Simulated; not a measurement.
Write an input for a single-point calculation of AcBr3 with PBE (scalar-relativistic), a cutoff of 600 eV (density cutoff 5 times that), a Γ-centred 4×4×4 mesh and Gaussian smearing of 0.05 eV, without spin polarisation. Forces, stress and eigenvalues are wanted. The structure:
```
CELL_PARAMETERS angstrom
8.3058574918 0.0000000000 0.0000000000
-4.1529287459 7.1930835881 0.0000000000
0.0000000000 0.0000000000 4.8219280158
ATOMIC_POSITIONS crystal
Ac 0.3333333333 0.6666666667 0.2500000000
Ac 0.6666666667 0.3333333333 0.7500000000
Br 0.3858000000 0.3009000000 0.2500000000
Br 0.6991000000 0.0849000000 0.2500000000
Br 0.9151000000 0.6142000000 0.2500000000
Br 0.6142000000 0.6991000000 0.7500000000
Br 0.3009000000 0.9151000000 0.7500000000
Br 0.0849000000 0.3858000000 0.7500000000
```

```yaml
crystal:
  lattice:
    - [8.3058574918, 0.0, 0.0]
    - [-4.1529287459, 7.1930835881, 0.0]
    - [0.0, 0.0, 4.8219280158]
  atoms:
    - { symbol: Ac, position: [0.3333333333, 0.6666666667, 0.25] }
    - { symbol: Ac, position: [0.6666666667, 0.3333333333, 0.75] }
    - { symbol: Br, position: [0.3858, 0.3009, 0.25] }
    - { symbol: Br, position: [0.6991, 0.0849, 0.25] }
    - { symbol: Br, position: [0.9151, 0.6142, 0.25] }
    - { symbol: Br, position: [0.6142, 0.6991, 0.75] }
    - { symbol: Br, position: [0.3009, 0.9151, 0.75] }
    - { symbol: Br, position: [0.0849, 0.3858, 0.75] }
basis:
  ecutwfc: 600
  ecutrho_ratio: 5
kpoints:
  mp_grid: { grid: [4, 4, 4] }
hamiltonian:
  xc: pbe
scf:
  occupations: { method: gaussian, width: 0.05 }
output:
  forces: true
  stress: true
  eigenvalues: true
```

Launched as:
```sh
dft run input.yaml --threads 8 --pin off --max-ram 12288MiB --backend cpu --events-out ev --progress --plain --runs-dir out
```

Run as written, it has 84 valence electrons, 9619 plane waves at Γ, 12 symmetry operations and 12 irreducible k-points; it took 9 SCF iterations in all. It ran for 4.5 s on 8 threads of Arm Neoverse V1, with other jobs on the host, peak memory 1.9 GiB.

The compound is reported in the structure type of the start.
